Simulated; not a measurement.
An input:

```yaml
crystal:
  lattice:
    - [4.6707976546, 0.0, 0.0]
    - [-2.3353988273, 4.0450294248, 0.0]
    - [0.0, 0.0, 2.7233433155]
  atoms:
    - { symbol: As, position: [1.0, 1.0, 0.0] }
    - { symbol: As, position: [0.3333333333, 0.6666666667, 0.5] }
    - { symbol: As, position: [0.6666666667, 0.3333333333, 0.5] }
hamiltonian:
  xc: revpbe
  pseudopotentials:
    kind: paw
    paw:
      As: "pseudopotentials/As.paw"
basis:
  ecutwfc: 420
  fft_grid_basis: typed
kpoints:
  mp_grid: { grid: [9, 9, 12], shift: [0, 0, 0] }
magnetization:
  spin_polarized: false
scf:
  occupations: { method: fermi_dirac, width: 0.1 }
  lower_state_search: "off"
output:
  stress: true
```

and its output:

```
Engine: dft, aarch64-unknown-linux-gnu
Pseudopotentials: kind: paw
Pseudopotential: As, paw, valence charge 15, recommended cutoff 420 eV (normal) 
Functional definition: revPBE
  parameter kappa = 1.245
  parameter beta = 0.06672455060314922
  exchange = pbe_x(kappa = kappa, mu = beta*pi^2/3)
  correlation = pbe_c(beta = beta)
Crystal: 3 atoms, lattice volume = 51.454 Å³
Basis set: ecut = 420 eV, 999 PW (Γ)
Bands: 27, of which v1, the nominal top of the filled ones, is band 23 counted from 1 (22 counted from 0)
Symmetry: 24 space group operations
Space group: P6/mmm (ITA 191), of the structure as read, at distance tolerance 3.7e-5 Å
k-points: 84 of 972
Non-local potential: As, projectors of the file, l = 0: 2, l = 1: 2, l = 2: 3, l = 3: 1
PAW form: soft (Blöchl's): semilocal exchange-correlation on the pseudo side does not see the compensation charge
PAW frozen core: As, regenerated for the run's functional, and the local potential with it (the file was generated under x = pbe(κ = 0.804, μ = 0.2195149727645171), c = pbe(β = 0.06672455060314922))
PAW one-centre angular grid: As, 590 points (default); XC on 64 Gauss nodes
Initial density: superposition of atomic densities (neutral atoms: chi_scale 0, normalization atom), corrected by the library's trained network
Initial wavefunctions: pseudopotential atomic-orbital guess
Functional: x = revpbe(κ = 1.245, μ = 0.2195149727645171), c = pbe(β = 0.06672455060314922)
SCF iter   1: F=—  HF=-14579.246505 eV  |F-HF|=—  |Δ(HF+E_count)|=         —  Δρ=2.69e-3  dr2=3.16e-3  ethr=1.77e-3  ⟨swp⟩=5.8  Hψ=19751  notcnv=0  defer=9
automatic band count: the SCF goes on with 31 bands, as 27 were too few: the levels above may hold too much charge
SCF iter   2: F=—  HF=-14579.246663 eV  |F-HF|=—  |Δ(HF+E_count)|=   1.58e-4  Δρ=1.76e-3  dr2=1.84e-3  ethr=7.01e-6  ⟨swp⟩=2.1  Hψ=4390  notcnv=0  defer=13
SCF iter   3: F=—  HF=-14579.246727 eV  |F-HF|=—  |Δ(HF+E_count)|=   6.37e-5  Δρ=5.43e-4  dr2=1.54e-4  ethr=4.09e-6  ⟨swp⟩=2.7  Hψ=4010  notcnv=0  defer=13
SCF iter   4: F=—  HF=-14579.246731 eV  |F-HF|=—  |Δ(HF+E_count)|=   3.83e-6  Δρ=7.98e-5  dr2=3.18e-6  ethr=3.41e-7  ⟨swp⟩=2.0  Hψ=4178  notcnv=0  defer=13
SCF iter   5: F=—  HF=-14579.246731 eV  |F-HF|=—  |Δ(HF+E_count)|=   2.13e-7  Δρ=2.27e-5  dr2=9.09e-8  ethr=7.06e-9  ⟨swp⟩=2.0  Hψ=4076  notcnv=0  defer=13
SCF iter   6: F=-14579.246731 eV  HF=-14579.246731 eV  |F-HF|=3.66e-8  |Δ(HF+E_count)|=   1.38e-7  Δρ=5.71e-6  dr2=1.20e-8  ethr=2.02e-10  ⟨swp⟩=4.1  Hψ=8292  notcnv=0
SCF 1 converged in 6 iterations: F = -14579.246731 eV  dr2 = 1.20e-8
SCF converged after 6 iterations
Free energy (F): -14579.246731 eV
Harris-Foulkes:  -14579.246731 eV  (|F-HF|=3.66e-8)
Internal energy: -14579.204509 eV  (E = F + TS)
E sigma→0 (E₀):  -14579.225620 eV
Entropy (-TS):   -0.042222 eV (-14.074 meV/atom)
Fermi energy:    14.489178 eV
--- Per-component energies (eV) ---
  E_band       = -535.487805
  E_kinetic    = 311.217456
  E_local      = -4075.539998  (includes V_loc(G=0)·N_el)
  E_nonlocal   = -2015.723809
  E_hartree    = 2390.272105
  E_xc         = -240.377789
  E_vxc        = -241.040538  (∫ρ·V_xc dr)
  E_paw        = -5514.241324  (= ΣΔE_a)
  E_vpaw       = 705.048163  (= ΣTr[D̂ρ^β])
  E_aug_tail   = 0.000019  (compensation charges beyond the density's cutoff)
  E_ewald      = -5434.306226
  E_core_change = -0.504944  (= ΣΔE_core)
  E_smearing   = -0.042222  (= −TS)
  E_closure    = -0.000000  (closes the sum)
  Σ components = -14579.246731   (vs F -14579.246731, Δ=0.00e0)
--- Stress (GPa, compression-positive) ---
       12.035008      -0.000000      -0.000000
        0.000000      12.035008      -0.000000
       -0.000000      -0.000000      15.531570
  P = ⅓ Tr σ = 13.2005 GPa (132.005 kbar)
```

The revPBE equation of state behind this (3 atoms in its input) needed 4.5 s (wall time) on 2 threads (processor not recorded). The program was a development build.
